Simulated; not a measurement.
This run works on a proposed trial structure, not on a known crystal.

Input and command of a plane-wave DFT calculation:

```yaml
crystal:
  lattice:
    - [6.49, 0.0, 0.0]
    - [-3.245, 5.62050487, 0.0]
    - [0.0, 0.0, 3.82]
  atoms:
    - { symbol: Ta, position: [0.25705, 0.0, 0.0] }
    - { symbol: Ta, position: [0.74295, 0.74295, 0.0] }
    - { symbol: Ta, position: [0.0, 0.25705, 0.0] }
    - { symbol: Ta, position: [0.59405, 0.0, 0.5] }
    - { symbol: Ta, position: [0.0, 0.59405, 0.5] }
    - { symbol: Ta, position: [0.40595, 0.40595, 0.5] }
    - { symbol: Si, position: [0.66666667, 0.33333333, 0.0] }
    - { symbol: Si, position: [0.33333333, 0.66666667, 0.0] }
    - { symbol: Si, position: [0.0, 0.0, 0.5] }
basis:
  ecutwfc: 420
kpoints:
  mp_grid: { grid: [3, 3, 4] }
hamiltonian:
  xc: pbe
scf:
  occupations: { method: gaussian, width: 0.2 }
  lower_state_search: "off"
output:
  forces: true
  stress: true
  eigenvalues: true
relax:
  adjacent_minimum: "off"
  f_tol: 0.08
  max_steps: 16
  cell: { stress_tol: 0.8 }
```

```bash
dft run input.yaml --threads 1 --pin off --max-ram 2560MiB --backend cpu --events-out ev --progress --plain --runs-dir out
```

Processor: Intel(R) Xeon(R) Processor @ 2.50GHz (Skylake/Cascade Lake), 1 thread, on a host shared with other jobs.

Q: How long does it run, and how much memory does it take?

A: About 81 s, peak memory 0.41 GiB. It solves 54 bands at 9 k points (after reduction by symmetry) with about 2897 plane waves (on the last cell), in 38 SCF iterations over 7 ionic steps.
